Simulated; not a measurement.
The elements of this relaxed trial crystal are hidden behind letters.

```
lattice vectors (Å)
   6.2120    0.0000    0.0000
   0.0000    6.2120    0.0000
   0.0000    0.0000    6.2120
fractional positions
X 0.0000 0.5000 0.5000
X 0.5000 0.0000 0.5000
X 0.5000 0.5000 0.0000
Z 0.0000 0.0000 0.0000
Q 0.2518 0.2518 0.7482
Q 0.2518 0.7482 0.2518
Q 0.7482 0.2518 0.2518
Q 0.7482 0.7482 0.7482
```

Method: DFT PBE, scalar-relativistic, plane waves, PAW. Settings of the last relaxation (8-atom cell): 420 eV, 6×6×6 k points, Gaussian smearing of 0.01 eV, no spin polarisation.

| Quantity | Value |
| --- | --- |
| Space group | P-43m (No. 215) |
| Conventional cell | a = 6.212 Å |
| Volume per atom | 29.96 Å³ |
| Density | 5.91 g/cm³ |
| Formation energy | −0.526 eV/atom |
| Gap on the 6×6×6 mesh of the 8-atom cell | 0.10 eV |

Energies are uncorrected and count from the elements' standard states at the same level.

**Question.** X is a d-block element of period 5, Z is a d-block element of period 6 and Q is a p-block element of period 4. Which elements are they?

**Answer.** X = Cd, Z = Hg, Q = Se, so the formula is Cd3HgSe4. Density times volume gives a mean mass of 5.91 × 29.96/1.6605 = 106.6 u per atom, and this set has 106.7 u. Around Cd lie 4 Se at 2.68 Å; Hg has 4 Se at 2.71 Å; Se is surrounded by 3 Cd at 2.68 Å and 1 Hg at 2.71 Å. Other sets within the hints have nearly the same mass, so mass alone doesn't settle it; this one was computed.

These runs have no spin–orbit coupling, which can matter for Hg. Kohn–Sham gaps at this level usually fall short of measured ones. The missing spin–orbit coupling can work the other way here. Symmetry constrained the relaxation, so the result can be a saddle point.

Wall times with 8 atoms in the input, where recorded: PBE single point, 11 s; PBE cell relaxation (2 runs), 66 s to 2.5 min each. They ran on one thread of Arm Neoverse V2. Launch command: `dft run input.yaml --threads 1 --pin off --max-ram 2560MiB --backend cpu --events-out ev --progress --plain --runs-dir out`. Each time covers all that its run computed. The hosts were shared, and the program was a development build.
